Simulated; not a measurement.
An input:

```yaml
crystal:
  lattice:
    - [4.304699742, 0.0, 0.0]
    - [-2.152349871, 3.7279793323, 0.0]
    - [0.0, 0.0, 14.0603796174]
  atoms:
    - { symbol: Sr, position: [1.0, 1.0, 1.0] }
    - { symbol: Sr, position: [1.0, 0.0, 0.5] }
    - { symbol: Sr, position: [0.3333333333, 0.6666666667, 0.25] }
    - { symbol: Sr, position: [0.6666666667, 0.3333333333, 0.75] }
hamiltonian:
  xc: blyp
  pseudopotentials:
    kind: paw
    paw:
      Sr: "pseudopotentials/Sr.paw"
basis:
  ecutwfc: 420
  fft_grid_basis: typed
kpoints:
  mp_grid: { grid: [11, 11, 3], shift: [0, 0, 0] }
magnetization:
  spin_polarized: false
scf:
  occupations: { method: fermi_dirac, width: 0.1 }
output:
  write_density: true
  write_potential: true
  elf: true
  volumetric_format: npy
```

Terminal output

```
Engine: dft, x86_64-unknown-linux-gnu
Pseudopotentials: kind: paw
Pseudopotential: Sr, paw, valence charge 10, recommended cutoff 420 eV (normal) 
Functional definition: BLYP
  parameter beta = 0.0042
  parameter a = 0.04918
  parameter b = 0.132
  parameter c = 0.2533
  parameter d = 0.349
  exchange = b88_x(beta = beta)
  correlation = lyp_c(a = a, b = b, c = c, d = d)
Crystal: 4 atoms, lattice volume = 225.639 Å³
Basis set: ecut = 420 eV, 4409 PW (Γ), exchange–correlation on 60×60×192 points (8 copies of the dense FFT grid, shifted against one another)
Bands: 24, of which v1, the nominal top of the filled ones, is band 20 counted from 1 (19 counted from 0)
Symmetry: 24 space group operations
Space group: P63/mmc (ITA 194), of the structure as read, at distance tolerance 6.1e-5 Å
k-points: 32 of 363
Non-local potential: Sr, projectors of the file, l = 0: 3, l = 1: 2, l = 2: 2
PAW form: soft (Blöchl's): semilocal exchange-correlation on the pseudo side does not see the compensation charge
PAW frozen core: Sr, regenerated for the run's functional, and the local potential with it (the file was generated under x = pbe(κ = 0.804, μ = 0.2195149727645171), c = pbe(β = 0.06672455060314922))
PAW one-centre angular grid: Sr, 110 points (default); XC on 64 Gauss nodes
Initial density: superposition of atomic densities (neutral atoms: chi_scale 0, normalization atom), corrected by the library's trained network
Initial wavefunctions: pseudopotential atomic-orbital guess
Functional: x = b88, c = lyp
SCF iter   1: F=—  HF=-14226.492520 eV  |F-HF|=—  |Δ(HF+E_count)|=         —  Δρ=2.53e-3  dr2=9.03e-3  ethr=1.77e-3  ⟨swp⟩=10.4  Hψ=9403  notcnv=0
automatic band count: the SCF goes on with 28 bands, as 24 were too few: the levels above may hold too much charge
SCF iter   2: F=—  HF=-14226.495213 eV  |F-HF|=—  |Δ(HF+E_count)|=   2.69e-3  Δρ=1.40e-3  dr2=4.51e-3  ethr=2.26e-5  ⟨swp⟩=2.6  Hψ=1689  notcnv=0
SCF iter   3: F=—  HF=-14226.498202 eV  |F-HF|=—  |Δ(HF+E_count)|=   2.99e-3  Δρ=3.26e-4  dr2=4.20e-4  ethr=1.13e-5  ⟨swp⟩=3.0  Hψ=1647  notcnv=0
SCF iter   4: F=—  HF=-14226.498591 eV  |F-HF|=—  |Δ(HF+E_count)|=   3.89e-4  Δρ=1.05e-4  dr2=4.54e-5  ethr=1.05e-6  ⟨swp⟩=3.0  Hψ=1664  notcnv=0
SCF iter   5: F=—  HF=-14226.498380 eV  |F-HF|=—  |Δ(HF+E_count)|=   2.11e-4  Δρ=3.40e-5  dr2=6.47e-6  ethr=1.13e-7  ⟨swp⟩=2.4  Hψ=1317  notcnv=0
SCF iter   6: F=—  HF=-14226.498383 eV  |F-HF|=—  |Δ(HF+E_count)|=   3.11e-6  Δρ=1.49e-5  dr2=9.56e-7  ethr=1.62e-8  ⟨swp⟩=2.0  Hψ=1065  notcnv=0
SCF iter   7: F=-14226.498384 eV  HF=-14226.498383 eV  |F-HF|=6.27e-8  |Δ(HF+E_count)|=   4.01e-7  Δρ=4.55e-6  dr2=3.69e-8  ethr=2.50e-10  ⟨swp⟩=3.8  Hψ=3776  notcnv=0
SCF 1 converged in 7 iterations: F = -14226.498384 eV  dr2 = 3.69e-8
SCF converged after 7 iterations
Free energy (F): -14226.498384 eV
Harris-Foulkes:  -14226.498383 eV  (|F-HF|=6.27e-8)
Internal energy: -14226.319488 eV  (E = F + TS)
E sigma→0 (E₀):  -14226.408936 eV
Entropy (-TS):   -0.178895 eV (-44.724 meV/atom)
Fermi energy:    5.348321 eV
--- Per-component energies (eV) ---
  E_band       = -539.817726
  E_kinetic    = 965.123140
  E_local      = -3118.900884  (includes V_loc(G=0)·N_el)
  E_nonlocal   = 816.428693
  E_hartree    = 793.184204
  E_xc         = -676.378533
  E_vxc        = -623.315028  (∫ρ·V_xc dr)
  E_paw        = -10837.231313  (= ΣΔE_a)
  E_vpaw       = -165.526484  (= ΣTr[D̂ρ^β])
  E_aug_tail   = -0.000005  (compensation charges beyond the density's cutoff)
  E_ewald      = -2168.844240
  E_core_change = 0.299451  (= ΣΔE_core)
  E_smearing   = -0.178895  (= −TS)
  E_closure    = 0.000000  (closes the sum)
  Σ components = -14226.498384   (vs F -14226.498384, Δ=0.00e0)
--- Band table (eV; the first three rows and the last of 32) ---
  k-point 0: bands = ["-31.4370", "-31.4311", "-31.4306", "-31.4247", "-13.5008", "-13.4145", "-13.4112", "-13.3483", "-13.3483", "-13.3365", "-13.3365", "-13.3354", "-13.3354", "-13.3235", "-13.3235", "-13.3223", "1.7667", "2.6893", "2.6928", "4.2103", "5.4939", "6.5457", "6.5625", "7.3936", "7.3936", "7.4528", "7.4528", "7.5033"]
  k-point 1: bands = ["-31.4362", "-31.4340", "-31.4278", "-31.4255", "-13.4892", "-13.4571", "-13.3679", "-13.3467", "-13.3467", "-13.3422", "-13.3422", "-13.3346", "-13.3297", "-13.3297", "-13.3252", "-13.3252", "1.8765", "2.1955", "3.3004", "3.9026", "5.7079", "6.1095", "6.9990", "7.3589", "7.4331", "7.4331", "7.4779", "7.4779"]
  k-point 2: bands = ["-31.4361", "-31.4305", "-31.4300", "-31.4243", "-13.4961", "-13.4159", "-13.4127", "-13.3590", "-13.3518", "-13.3445", "-13.3435", "-13.3391", "-13.3380", "-13.3345", "-13.3253", "-13.3241", "1.8828", "2.7962", "2.7996", "4.3338", "5.4759", "6.5057", "6.5572", "7.1976", "7.2818", "7.3421", "7.4857", "7.5273"]
  k-point 31: bands = ["-31.4224", "-31.4222", "-31.4214", "-31.4212", "-13.4670", "-13.4658", "-13.4562", "-13.4499", "-13.4316", "-13.4290", "-13.4177", "-13.4074", "-13.3813", "-13.3717", "-13.3661", "-13.3603", "4.9561", "5.0500", "5.2034", "5.2435", "5.4859", "5.6049", "5.6083", "5.7151", "6.0731", "6.2440", "6.2628", "6.5269"]
```

Launched by

```sh
dft run input.yaml --threads 2 --pin off --max-ram 5120MiB --backend cpu --events-out ev --progress --plain --runs-dir out
```

On 2 threads of Intel(R) Xeon(R) 6975P-C (Granite Rapids) (shared host) this took about 3 s of wall time and 5.7 s of CPU time.
